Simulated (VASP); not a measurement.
Something may be wrong with this VASP 6.6.1 calculation of La.

INCAR

```
SYSTEM = La
PREC = Low ; ENCUT = 180
EDIFF = 1E-6 ; ISMEAR = 1
SIGMA = 0.2 ; LREAL = .False.
LASPH = .True. ; NELM = 50
ALGO = Normal ; ISIF = 3
LWAVE = .False. ; LCHARG = .False.
LMAXMIX = 6 ; LDAU = .True.
LDAUTYPE = 2 ; LDAUL = 3
LDAUU = 4 ; LDAUJ = 0
LDAUPRINT = 1 ; GGA = RP
IVDW = 12 ; IBRION = 2
NSW = 30 ; EDIFFG = -0.005
```

Contents of KPOINTS:

```
regular mesh
0
Gamma
  8 8 8
  0 0 0
```

Contents of POSCAR:

```
La
1.0
    3.2278180706      0.0000000000      0.0000000000
    0.0000000000      3.2278180706      0.0000000000
    0.0000000000      0.0000000000      3.2278180706
La
1
Direct
    0.5000000000      0.5000000000      0.5000000000
```

Potentials or basis: VASP PAW PBE potentials, release 64 (La).

Run with:

```sh
$ cat potpaw_PBE.64/La/POTCAR > POTCAR
$ mpirun -np 1 vasp_std > vasp.out
```

OUTCAR:

```text
SYSTEM = La
   PREC = Low
   ENCUT = 180
   EDIFF = 1E-6
   ISMEAR = 1
   LREAL = .False.
   LASPH = .True.
   NELM = 50
   ISIF = 3
   GGA = RP
   IVDW = 12
   IBRION = 2
   NSW = 30
   EDIFFG = -0.005
 IVDW          = 12

 ion  position               nearest neighbor table
   1  0.500  0.500  0.500-

  LATTYP: Found a simple cubic cell.
 ALAT       =     3.2278180706

  Lattice vectors:

 A1 = (   3.2278180706,   0.0000000000,   0.0000000000)
 A2 = (   0.0000000000,   3.2278180706,   0.0000000000)
 A3 = (   0.0000000000,   0.0000000000,   3.2278180706)
[... 382 lines left out ...]
  o =  0.0269  v =  0.7906 -0.0000  0.6124 -0.0000  0.0000 -0.0000 -0.0000  0.0000  0.0000  0.0000  0.0000  0.0000  0.0000  0.0000      0.0000  0.0000  0.0000  0.0000  0.0000  0.0000  0.0000  0.0000  0.0000  0.0000  0.0000  0.0000  0.0000  0.0000
  o =  0.0269  v =  0.0000  0.0000  0.0000  0.0000  0.0000  0.0000  0.0000  0.7906 -0.0000  0.6124 -0.0000  0.0000 -0.0000 -0.0000      0.0000  0.0000  0.0000  0.0000  0.0000  0.0000  0.0000  0.0000  0.0000  0.0000  0.0000  0.0000  0.0000  0.0000

--------------------------------------- Ionic step        5  -------------------------------------------

 number of electron      10.9999926 magnetization

 Free energy of the ion-electron system (eV)
  ---------------------------------------------------
[... 1 line left out ...]
  ext. energy  EPLUGINS =         0.00000000
  ---------------------------------------------------
  free energy    TOTEN  =        -2.10613044 eV

  energy without entropy =       -2.09604581  energy(sigma->0) =       -2.10276890

 E-fermi :  14.5374     XC(G=0): -11.8506

 val. band max:       14.5267849505   @ k =   0.3750   0.1250   0.1250
 cond. band min:      14.5401682869   @ k =   0.2500   0.1250   0.0000
[... 1 line left out ...]
 Fermi energy:        14.5373904148

[... 288 lines left out ...]
 [... further k-points ...]

------------------------ aborting loop because EDIFF is reached ----------------------------------------

 Edisp (eV)   -6.06167
[... 26 lines left out ...]
  FREE ENERGIE OF THE ION-ELECTRON SYSTEM (eV)
  ---------------------------------------------------
  free  energy   TOTEN  =        -8.1678034685 eV

  energy  without entropy=       -8.1577188436  energy(sigma->0) =       -8.16444193

 reached required accuracy - stopping structural energy minimisation
```

On the terminal:

```text
POSCAR found type information on POSCAR La
[... 34 lines left out ...]
 search vector abs. value=  0.329E-06
 reached required accuracy - stopping structural energy minimisation
```

Problem. What happened, and what is wrong with the input?

Solution. The calculation finished and met its thresholds. The input holds a flaw that was put in on purpose: cell relaxed at a low cutoff (ENCUT = 180; PREC = Low). The program doesn't stop on it, so the numbers can't be trusted though the run ends normally.

Cost: the RPBE+D3(BJ)+U cell relaxation behind this took 10 s (wall time) on one MPI rank of Intel Xeon 6975P-C (Granite Rapids). The host was shared, so the time is rough.
